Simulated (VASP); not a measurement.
Crystal: CaSi2.

```xyz
3
Lattice="1.9455 1.1232 5.1363 -1.9455 1.1232 5.1363 0.0000 -2.2465 5.1363" Properties=species:S:1:pos:R:3 pbc="T T T"
Ca    0.0000    0.0000    0.0000
Si    0.0000    0.0000   12.3043
Si    0.0000    0.0000    3.1045
```

The cell was built by a generator and needn't be a form met in nature.

| Property | Result |
| --- | --- |
| Program | VASP 6.6.1 |
| Task | relaxation of cell and atoms |
| Functional | PBEsol |
| Potentials or basis | VASP PAW PBE potentials, release 64 (Ca_sv, Si) |
| Cutoff | 600 eV |
| k mesh | 12 × 12 × 10 |
| Occupations | gaussian, width 0.03 eV |
| Spin | no spin polarisation |

At the start: pressure -2.1 GPa; volume 22.45 Å³/atom.

Task: How do energy, volume and symmetry change on relaxing?

Result: Over 6 steps the energy falls by 24.3 meV/atom and the volume is 21.94 Å³/atom (-2.3 %); space group R-3m (No. 166, to 0.05 Å).

The path:
| step | energy change (eV) | largest force (eV/Å) | pressure (GPa) | volume (Å³) |
| --- | --- | --- | --- | --- |
| 1 | 0.0000 | 0.7478 | -2.12 | 67.35 |
| 2 | -0.0586 | 0.2139 | 1.09 | 64.49 |
| 3 | -0.0587 | 0.1801 | 1.31 | 64.32 |
| 4 | -0.0722 | 0.0271 | 0.37 | 65.38 |
| 5 | -0.0727 | 0.0106 | 0.16 | 65.64 |
| 6 | -0.0728 | 0.0092 | -0.06 | 65.83 |

Final structure:
```xyz
3
Lattice="1.9060 1.1005 5.2304 -1.9060 1.1005 5.2304 0.0000 -2.2009 5.2304" Properties=species:S:1:pos:R:3 pbc="T T T"
Ca    0.0000    0.0000    0.0000
Si    0.0000    0.0000   12.5887
Si    0.0000    0.0000    3.1026
```

Caveat: the PAW data sets were made with another functional, which shifts forces and pressure a little.

The PBEsol cell relaxation behind this (3 atoms in its input) took 33 min (wall time) on one MPI rank of Intel Xeon Platinum 8259CL (Skylake/Cascade Lake). Launch command: `mpirun -np 1 vasp_std > vasp.out`. The host was shared, so the time is rough.
